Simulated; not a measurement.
Property card for InGaO

All numbers below come from DFT PBE, scalar-relativistic, plane waves, PAW.

Plane waves to 420 eV, a k mesh through Γ of 12×12×4 on the computed 6-atom cell and Gaussian smearing (0.10 eV); no spin polarisation.

The structure is relaxed at this level of theory with its symmetry kept, and needn't be the ground state of this composition.

Space group P6_3/mmc (No. 194), hexagonal, a = 3.691 Å, c = 10.767 Å. In has 3 O at 2.13 Å, 6 Ga at 3.43 Å and 6 In at 3.69 Å; Ga has 6 In at 3.43 Å, 6 O at 3.43 Å and 6 Ga at 3.69 Å; O has 3 In at 2.13 Å and 6 Ga at 3.43 Å.

* Volume per atom: 21.17 Å³
* Formation energy from the elements' standard states (uncorrected): -0.360 eV/atom
* Kohn–Sham band gap: none (metal)
* Density of states at the Fermi level: 1.7 states/eV per cell
* Orbital (Löwdin) character within 0.5 eV of the Fermi level: Ga 4p 42 %, O 2p 18 %, In 5p 17 %, In 5s 11 %
* Bader charge by site (e): In (2 in the cell) 1.16, Ga (2 in the cell) 0.03, O (2 in the cell) -1.19

The cell holds layers, chains or molecules and no dispersion correction was added, so their binding is poorly described.

Another cell of InGaO relaxed alike, in P6_3/mmc, lies 209 meV/atom lower, so this cell isn't the stable form at this level.

The cell was found from a structure generator's guess, not taken from experiment. Löwdin shares on free-atom orbitals overweight diffuse shells.

Wall-clock times with 6 atoms in the input, where recorded: PBE cell relaxation (2 runs), 30 to 39 s each; PBE single point, 1.7 min. They ran on one thread of Intel Xeon at 2.7 GHz. Launch command: `dft run input.yaml --threads 1 --pin off --max-ram 2560MiB --backend cpu --events-out ev --progress --plain --runs-dir out`. Each time covers all that its run computed. The hosts were shared, so the times are rough. The program was a development build.
